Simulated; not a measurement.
# BaF2 (CdI2 type): other levels of theory at one geometry

Aim: keep the cell of BaF2 (CdI2 type) fixed and change the level of theory, to see how the gap and the pressure move. The cell was built by placing the elements on the sites of a structure type; the runs don't test whether it is the stable form.

Program: an electronic-structure code. Level of theory: DFT at several levels, plane waves, PAW. These are calculated values, not measurements.

1 further run of the same task is left out (it didn't finish).

### Step 1. Starting point

Symmetry: P-3m1, No. 164, trigonal system. Conventional cell: a = 4.203 Å, b = 4.203 Å, c = 5.454 Å, α = 90.00°, β = 90.00°, γ = 120.00°. Ba (site symmetry -3m) has 6 F at 2.62 Å as nearest neighbours. F (site symmetry 3m) is surrounded by 3 Ba at 2.62 Å.

Structure file:

```cif
data_structure
_symmetry_space_group_name_H-M 'P-3m1'
_symmetry_Int_Tables_number 164
_cell_length_a 4.2035
_cell_length_b 4.2035
_cell_length_c 5.4536
_cell_angle_alpha 90.000
_cell_angle_beta 90.000
_cell_angle_gamma 120.000
_cell_volume 83.45
loop_
_atom_site_label
_atom_site_type_symbol
_atom_site_symmetry_multiplicity
_atom_site_Wyckoff_symbol
_atom_site_fract_x
_atom_site_fract_y
_atom_site_fract_z
_atom_site_occupancy
Ba1 Ba 1 a 0.00000 0.00000 0.00000 1
F1 F 2 d 0.33333 0.66667 0.17990 1
```

An earlier run at PBE left this cell at 27.817 Å³/atom and -0.01 GPa (10×10×6 mesh), gap on the mesh 5.77 eV.

Levels to run: PBE+SOC; r²SCAN; PBEsol; LDA; HSE06. Hardware: 2 threads of AMD EPYC 9R45 (Zen 5), shared host.

### Step 2. PBE+SOC

input.yaml

```yaml
crystal:
  lattice:
    - [4.2034875388, 0.0, 0.0]
    - [-2.1017437694, 3.6403269931, 0.0]
    - [0.0, 0.0, 5.4535822274]
  atoms:
    - { symbol: Ba, position: [0.0, 0.0, 0.0] }
    - { symbol: F, position: [0.3333333333, 0.6666666667, 0.1799007586] }
    - { symbol: F, position: [0.6666666667, 0.3333333333, 0.8200992414] }
basis:
  ecutwfc: 420
  ecutrho_ratio: 4
kpoints:
  mp_grid: { grid: [10, 10, 6] }
hamiltonian:
  xc: pbe
scf:
  occupations: { method: gaussian, width: 0.05 }
output:
  forces: true
  stress: true
  eigenvalues: true
  populations: true
  dos: { projected: true, de: 0.02 }
  write_density: true
  write_potential: true
  elf: true
  volumetric_format: npy
magnetization:
  noncollinear: true
  spin_orbit: true
```

Run with:

```
$ dft run input.yaml --threads 2 --pin off --max-ram 2662MiB --backend cpu --events-out ev --progress --plain --runs-dir out
```

The program printed, shortened:

```text
Warning: RAYON_NUM_THREADS=2 ignored (pool sized by the plan → 2); use --threads N
[...]
Pseudopotentials: kind: paw_fr
Pseudopotential: Ba, paw_fr, valence charge 10, recommended cutoff 420 eV (normal), Ba.paw#standard-fr
Pseudopotential: F, paw_fr, valence charge 7, recommended cutoff 420 eV (normal), F.paw#standard-fr
Functional definition: PBE
[...]
non-collinear run that drives no moment, with spin-orbit: no starting moment large enough to seed its density (crystal.atoms[].spin), no starting occupations that ask for one, no magnetisation constraint and no magnetic field, so the semilocal B_xc is pinned to zero
Crystal: 3 atoms, lattice volume = 83.451 Å³
Basis set: ecut = 420 eV, 1597 PW (Γ), exchange–correlation on 60×60×80 points (8 copies of the dense FFT grid, shifted against one another)
Bands: 32, of which v1, the nominal top of the filled ones, is band 24 counted from 1 (23 counted from 0)
Symmetry: 12 space group operations + 12 with time reversal
Magnetic group: BNS 164.86 (UNI 1316), of the structure as read, at distance tolerance 4.4e-5 Å
k-points: 72 of 600
Projection manifold: j_resolved (fully-relativistic pseudo-atomic orbitals)
[...]
SCF iter   1: F=—  HF=-7579.920273 eV  |F-HF|=—  |Δ(HF+E_count)|=         —  Δρ=1.21e-1  dr2=1.21e1  dr2_m=0.00e0 (ungated)  ethr=3.10e-3  |M|=0.00e0 ∫|m|=0.00e0 μB  |m|>n=0.0e0 m-floor=0.0e0 τ_xc=0.0e0  β_m=0.30  ⟨swp⟩=16.9  Hψ=9949  notcnv=0  defer=2
[...]
spin=Noncollinear: Resta preconditioning applied to the charge; magnetization (m_x, m_y, m_z) channels mix plain (no charge-response kernel on spin).
[...]
SCF iter   8: F=-7576.636488 eV  HF=-7576.636488 eV  |F-HF|=6.99e-8  |Δ(HF+E_count)|=   1.64e-6  Δρ=5.93e-6  dr2=4.40e-8  dr2_m=0.00e0 (ungated)  ethr=4.17e-10  |M|=0.00e0 ∫|m|=0.00e0 μB  |m|>n=0.0e0 m-floor=0.0e0 τ_xc=0.0e0  ⟨swp⟩=17.0  Hψ=12092  notcnv=0
[...]
SCF converged after 8 iterations
Magnetization: |M| = 0.0000 μB,  M = (+0.0000, +0.0000, +0.0000) μB
Absolute magnetization: 0.0000 μB (∫|m|)
  site 0: m = (+0.0000, +0.0000, +0.0000) μB, |m| = 0.0000 μB  (R = 1.08 Å)
  site 1: m = (+0.0000, +0.0000, +0.0000) μB, |m| = 0.0000 μB  (R = 1.08 Å)
  site 2: m = (+0.0000, +0.0000, +0.0000) μB, |m| = 0.0000 μB  (R = 1.08 Å)
Free energy (F): -7576.636488 eV
[...]
E sigma→0 (E₀):  -7576.636488 eV
Fermi energy:    3.049776 eV
[...]
--- Forces (eV/Å), atoms counted from 1 ---
  atom   1  Ba     0.00000000     0.00000000     0.00000000
  atom   2  F      0.00000000     0.00000000    -0.00403024
  atom   3  F      0.00000000    -0.00000000     0.00403024
[...]
--- Stress (GPa, compression-positive) ---
       -0.028394      -0.000000      -0.000000
       -0.000000      -0.028394       0.000000
       -0.000000       0.000000       0.004777
  P = ⅓ Tr σ = -0.0173 GPa (-0.173 kbar)
--- Band table (eV; the first three rows and the last of 72) ---
[...]
--- Löwdin populations: 3 sites ---
  site symbol       q [e]
     0     Ba      8.1605
     1      F      7.7992
     2      F      7.7992
  spilling = 0.010043 (of n_electrons = 24.000000)
```

Run time: 8.6 s. Hardware: 2 threads of AMD EPYC 9R45 (Zen 5), shared host; peak memory 0.69 GiB.

In short: volume 27.817 Å³/atom, pressure -0.02 GPa, gap on the mesh 5.73 eV.

States per cell in windows of 1 eV (zero at the valence-band top), total and by projection:

```
from  to  total   F 2p  Ba 6s
  -7  -6   0.00   0.00   0.00
  -6  -5   0.00   0.00   0.00
  -5  -4   0.00   0.00   0.00
  -4  -3   0.00   0.00   0.00
  -3  -2   0.00   0.00   0.00
  -2  -1   1.03   0.97   0.02
  -1   0  10.97  10.44   0.07
   0   1   0.00   0.00   0.00
   1   2   0.00   0.00   0.00
   2   3   0.00   0.00   0.00
   3   4   0.00   0.00   0.00
   4   5   0.00   0.00   0.00
   5   6   0.02   0.00   0.02
   6   7   0.49   0.01   0.31
   7   8   2.01   0.05   0.45
```

Density in a lattice plane of the grid's cell (edges 4.20 and 5.45 Å, at 0.000 of the third edge), which holds Ba.

Ten even steps from '0' (0.00 e/Å³) to '9' (1.34 e/Å³):
```
469962100000126996
999741000000014799
986421000000012468
432110000000001123
110000000000000001
000000000000000000
000000000000000000
000000000000000000
000000000000000000
000000000000000000
000000000000000000
000000000000000000
000000000000000000
000000000000000000
110000000000000001
432110000000001123
986421000000012468
999741000000014799
469962100000126996
138963100000136983
```
Columns run along the first of these edges and rows up along the second, over one cell in 18 and 20 even steps from the bottom left corner. Atoms in the plane (fractional): Ba at (0.00, 0.00).

ELF in the same plane.

Ten even steps from '0' (0.00) to '9' (0.88):
```
026996200000269962
679994100100149997
999962002220026999
998630012321003689
775200013331000257
331000012221000013
000000011111000000
000000000000000000
000000000000000000
000000000000000000
000000000000000000
000000000000000000
000000011111000000
331000012221000013
775200013331000257
998630012321003689
999962002220026999
679994100100149997
026996200000269962
004997200000279940
```
Columns run along the first of these edges and rows up along the second, over one cell in 18 and 20 even steps from the bottom left corner. Atoms in the plane (fractional): Ba at (0.00, 0.00).

Both are smooth fields of the valence electrons: close to the nuclei they are not physical.

The highest ELF values outside the cores: 0.82 in the shell around F, 0.6 Å from F.

ELF in the plane through atom 1 (Ba) and two of its nearest F neighbours, 7.2 Å on a side, that atom in the middle and its first bond to the right.

Ten even steps from ' ' (0.00) to '@' (0.88):
```
**%%%%##--    ::==++++==::..                      
@@@@@@@@##..  ++%%%%%%%%**--..                    
::  ++@@@@::::##@@%%%%@@%%++::                    
    ::@@@@--::##%%****@@%%++::                    
##++%%@@%%::..**%%@@@@%%**--                      
@@@@%%##--    ::++++==--..              ....      
==::......        ..::==++**++--    ..--====--::..
  --++####**::  ..**@@@@@@@@@@%%::  --**%%%%##++--
++%%@@%%%%@@++..==@@@@++--++@@@@==..++%%%%%%@@%%++
**%%%%++##@@##..==@@##..  ..##@@==..##@@##++%%%%**
++%%@@%%%%%%++..==@@@@++--++@@@@==..++@@%%%%@@%%++
--++##%%%%**--  ::%%@@@@@@@@@@**..  ::**####++--  
..::--====--..    --++**++==::..        ......::==
      ....              ..--==++++::    --##%%@@@@
                      --**%%@@@@%%**..::%%@@%%++##
                    ::++%%@@****%%##::--@@@@::    
                    ::++%%@@%%%%@@##::::@@@@++  ::
                    ..--**%%%%%%%%++  ..##@@@@@@@@
                      ..::==++++==::    --##%%%%**
```
Atoms in the plane (Å from the middle): F (2.6, 0.0), F (-0.8, 2.5), Ba (3.4, -2.5), F (0.8, -2.5), Ba (0.0, 0.0), F (-2.6, 0.0), Ba (-3.4, 2.5).

### Step 3. r²SCAN

Edit input.yaml of step 2 so:

```diff
@@ -10,3 +10,3 @@
 basis:
-  ecutwfc: 420
+  ecutwfc: 500
   ecutrho_ratio: 4
@@ -15,3 +15,3 @@
 hamiltonian:
-  xc: pbe
+  xc: r2scan
 scf:
@@ -23,3 +23,2 @@
   populations: true
-  dos: { projected: true, de: 0.02 }
   write_density: true
@@ -28,4 +27 @@
   volumetric_format: npy
-magnetization:
-  noncollinear: true
-  spin_orbit: true
```

Run with:

```
$ dft run input.yaml --threads 2 --pin off --max-ram 2662MiB --backend cpu --events-out ev --progress --plain --runs-dir out
```

The program printed, shortened:

```text
Warning: RAYON_NUM_THREADS=2 ignored (pool sized by the plan → 2); use --threads N
[...]
Pseudopotentials: kind: paw
Pseudopotential: Ba, paw, valence charge 10, recommended cutoff 500 eV (meta_gga), Ba.paw
Pseudopotential: F, paw, valence charge 7, recommended cutoff 500 eV (meta_gga), F.paw
Functional definition: r2SCAN
[...]
Crystal: 3 atoms, lattice volume = 83.451 Å³
Basis set: ecut = 500 eV, 2149 PW (Γ), exchange–correlation on 128×128×160 points (64 copies of the dense FFT grid, shifted against one another)
Bands: 16, of which v1, the nominal top of the filled ones, is band 12 counted from 1 (11 counted from 0)
Symmetry: 12 space group operations
Space group: P-3m1 (ITA 164), of the structure as read, at distance tolerance 4.4e-5 Å
k-points: 72 of 600
[...]
SCF converged after 7 iterations
Free energy (F): -7590.018305 eV
[...]
E sigma→0 (E₀):  -7590.018305 eV
Fermi energy:    2.912635 eV
[...]
--- Forces (eV/Å), atoms counted from 1 ---
  atom   1  Ba     0.00000000    -0.00000000     0.00000000
  atom   2  F      0.00000000     0.00000000    -0.08995224
  atom   3  F      0.00000000    -0.00000000     0.08995224
[...]
--- Stress (GPa, compression-positive) ---
       -0.735201      -0.000000      -0.000000
       -0.000000      -0.735201       0.000000
       -0.000000       0.000000      -0.507783
  P = ⅓ Tr σ = -0.6594 GPa (-6.594 kbar)
--- Band table (eV; the first three rows and the last of 72) ---
  k-point 0: bands = ["-24.1790", "-20.3662", "-20.1485", "-8.7480", "-8.5695", "-8.5695", "-1.5165", "-1.5165", "-1.1477", "-0.4900", "-0.3390", "-0.3390", "6.1433", "9.3942", "9.4952", "9.4952"]
[...]
--- Löwdin populations: 3 sites ---
  site symbol       q [e]
     0     Ba      8.1495
     1      F      7.8163
     2      F      7.8163
  spilling = 0.009076 (of n_electrons = 24.000000)
```

Run time: 2.9 s. Hardware: 2 threads of AMD EPYC 9R45 (Zen 5), shared host; peak memory 0.64 GiB.

This gives: volume 27.817 Å³/atom, pressure -0.66 GPa, mesh gap 6.46 eV.

Density in a lattice plane of the grid's cell (edges 4.20 and 5.45 Å, at 0.000 of the third edge), which holds Ba.

Ten even steps from '0' (0.00 e/Å³) to '9' (1.33 e/Å³):
```
459962100000126995
999741000000014799
986421000000012468
443110000000001134
110000000000000001
000000000000000000
000000000000000000
000000000000000000
000000000000000000
000000000000000000
000000000000000000
000000000000000000
000000000000000000
000000000000000000
110000000000000001
443110000000001134
986421000000012468
999741000000014799
459962100000126995
138973100000137983
```
Columns run along the first of these edges and rows up along the second, over one cell in 18 and 20 even steps from the bottom left corner. Atoms in the plane (fractional): Ba at (0.00, 0.00).

ELF in the same plane.

Ten even steps from ' ' (0.00) to '@' (0.88):
```
  ..**@@@@##::          ::##@@@@**..
**##@@@@@@++..    ..    ..++@@@@@@##
@@@@@@@@**::    ::::::    ::**@@@@@@
@@@@@@##--    ..------..    --##@@@@
%%##**--      ..------..      --**##
==--::        ..::--::..        ::--
              ..........            
                                    
                                    
                                    
                                    
                                    
              ..........            
==--::        ..::--::..        ::--
%%##**--      ..------..      --**##
@@@@@@##--    ..------..    --##@@@@
@@@@@@@@**::    ::::::    ::**@@@@@@
**##@@@@@@++..    ..    ..++@@@@@@##
  ..**@@@@##::          ::##@@@@**..
    ==@@@@##::          ::##@@@@==  
```
Columns run along the first of these edges and rows up along the second, over one cell in 18 and 20 even steps from the bottom left corner. Atoms in the plane (fractional): Ba at (0.00, 0.00).

Both are smooth fields of the valence electrons: close to the nuclei they are not physical.

Maxima of ELF outside the ion cores: 0.82 in the shell around F, 0.6 Å from F.

ELF in the plane through atom 1 (Ba) and two of its nearest F neighbours, 7.2 Å on a side, that atom in the middle and its first bond to the right.

Ten even steps from '0' (0.00) to '9' (0.88):
```
6887400245542100000000000
9999710588886310000000000
2059921798898520000000000
0029931786688620000000000
6589821689986300000000000
9997300255420000000011000
4211100000245663001344321
0257762016999998203788763
5898885049952599405888986
6885797149700079417975886
6898885049952599405888985
3678873028999996102677520
1234431003665420000011124
0001100000000245520037999
0000000000036899861289856
0000000000268866871399200
0000000000258988971299502
0000000000136888850179999
0000000000012455420047886
```
Atoms in the plane (Å from the middle): F (2.6, 0.0), F (-0.8, 2.5), Ba (3.4, -2.5), F (0.8, -2.5), Ba (0.0, 0.0), F (-2.6, 0.0), Ba (-3.4, 2.5).

### Step 4. PBEsol

Edit input.yaml of step 3 so:

```diff
@@ -10,3 +10,3 @@
 basis:
-  ecutwfc: 500
+  ecutwfc: 420
   ecutrho_ratio: 4
@@ -15,3 +15,3 @@
 hamiltonian:
-  xc: r2scan
+  xc: pbesol
 scf:
@@ -23,5 +23 @@
   populations: true
-  write_density: true
-  write_potential: true
-  elf: true
-  volumetric_format: npy
```

Run with:

```
$ dft run input.yaml --threads 2 --pin off --max-ram 2662MiB --backend cpu --events-out ev --progress --plain --runs-dir out
```

The program printed, shortened:

```text
Warning: RAYON_NUM_THREADS=2 ignored (pool sized by the plan → 2); use --threads N
[...]
[... 1 set-up line as earlier in the session ...]
Pseudopotential: Ba, paw, valence charge 10, recommended cutoff 420 eV (normal), Ba.paw
Pseudopotential: F, paw, valence charge 7, recommended cutoff 420 eV (normal), F.paw
Functional definition: PBEsol
[...]
Crystal: 3 atoms, lattice volume = 83.451 Å³
Basis set: ecut = 420 eV, 1597 PW (Γ), exchange–correlation on 60×60×80 points (8 copies of the dense FFT grid, shifted against one another)
Bands: 16, of which v1, the nominal top of the filled ones, is band 12 counted from 1 (11 counted from 0)
[... 2 set-up lines as earlier in the session ...]
k-points: 72 of 600
[...]
SCF iter   1: F=—  HF=-7469.007726 eV  |F-HF|=—  |Δ(HF+E_count)|=         —  Δρ=8.71e-3  dr2=3.86e-2  ethr=1.77e-3  ⟨swp⟩=8.8  Hψ=8638  notcnv=0
[...]
SCF converged after 6 iterations
Free energy (F): -7468.997025 eV
[...]
E sigma→0 (E₀):  -7468.997025 eV
Fermi energy:    3.001242 eV
[...]
--- Forces (eV/Å), atoms counted from 1 ---
  atom   1  Ba     0.00000000    -0.00000000     0.00000000
  atom   2  F     -0.00000000     0.00000000    -0.18950840
  atom   3  F      0.00000000    -0.00000000     0.18950840
[...]
--- Stress (GPa, compression-positive) ---
       -2.227396      -0.000000      -0.000000
       -0.000000      -2.227396       0.000000
       -0.000000      -0.000000      -0.684642
  P = ⅓ Tr σ = -1.7131 GPa (-17.131 kbar)
--- Band table (eV; the first three rows and the last of 72) ---
  k-point 0: bands = ["-23.2147", "-18.6985", "-18.5397", "-8.1900", "-8.0632", "-8.0632", "-1.1704", "-1.1704", "-0.7772", "-0.0834", "0.0475", "0.0475", "5.9318", "9.0170", "9.1256", "9.1256"]
[...]
--- Löwdin populations: 3 sites ---
  site symbol       q [e]
     0     Ba      8.1634
     1      F      7.7930
     2      F      7.7930
  spilling = 0.010446 (of n_electrons = 24.000000)
```

It took 1.2 s on 2 threads of AMD EPYC 9R45 (Zen 5), shared host; peak memory 0.45 GiB.

In short: volume 27.817 Å³/atom, pressure -1.71 GPa, mesh gap 5.86 eV.

### Step 5. LDA

Edit input.yaml of step 4 so:

```diff
@@ -15,3 +15,3 @@
 hamiltonian:
-  xc: pbesol
+  xc: lda
 scf:
```

Run with:

```
$ dft run input.yaml --threads 2 --pin off --max-ram 2662MiB --backend cpu --events-out ev --progress --plain --runs-dir out
```

The program printed, shortened:

```text
Warning: RAYON_NUM_THREADS=2 ignored (pool sized by the plan → 2); use --threads N
[...]
[... 3 set-up lines as earlier in the session ...]
Functional definition: SPW92
[...]
Crystal: 3 atoms, lattice volume = 83.451 Å³
Basis set: ecut = 420 eV, 1597 PW (Γ)
Bands: 16, of which v1, the nominal top of the filled ones, is band 12 counted from 1 (11 counted from 0)
[... 2 set-up lines as earlier in the session ...]
k-points: 72 of 600
[...]
SCF iter   1: F=—  HF=-7372.524220 eV  |F-HF|=—  |Δ(HF+E_count)|=         —  Δρ=1.18e-2  dr2=8.58e-2  ethr=1.77e-3  ⟨swp⟩=8.7  Hψ=8582  notcnv=0
[...]
SCF iter   6: F=-7372.500732 eV  HF=-7372.500732 eV  |F-HF|=8.30e-8  |Δ(HF+E_count)|=   1.72e-6  Δρ=5.38e-6  dr2=3.35e-8  ethr=4.17e-10  ⟨swp⟩=7.6  Hψ=6989  notcnv=0
[...]
SCF converged after 6 iterations
Free energy (F): -7372.500732 eV
[...]
E sigma→0 (E₀):  -7372.500732 eV
Fermi energy:    2.578562 eV
[...]
--- Forces (eV/Å), atoms counted from 1 ---
  atom   1  Ba     0.00000000     0.00000000     0.00000000
  atom   2  F     -0.00000000     0.00000000    -0.35834040
  atom   3  F      0.00000000    -0.00000000     0.35834040
[...]
--- Stress (GPa, compression-positive) ---
       -4.270754      -0.000000      -0.000000
       -0.000000      -4.270754      -0.000000
       -0.000000       0.000000      -1.562442
  P = ⅓ Tr σ = -3.3680 GPa (-33.680 kbar)
--- Band table (eV; the first three rows and the last of 72) ---
  k-point 0: bands = ["-23.4512", "-18.7194", "-18.5698", "-8.3766", "-8.2719", "-8.2719", "-1.4882", "-1.4882", "-1.0992", "-0.3951", "-0.2600", "-0.2600", "5.3924", "8.6675", "8.8039", "8.8039"]
[...]
--- Löwdin populations: 3 sites ---
  site symbol       q [e]
     0     Ba      8.1692
     1      F      7.7871
     2      F      7.7871
  spilling = 0.010689 (of n_electrons = 24.000000)
```

Run time: 1.2 s. Hardware: 2 threads of AMD EPYC 9R45 (Zen 5), shared host; peak memory 0.45 GiB.

Result: volume 27.817 Å³/atom, pressure -3.37 GPa, gap on the mesh 5.63 eV.

(Continued in part 2 of 2.)
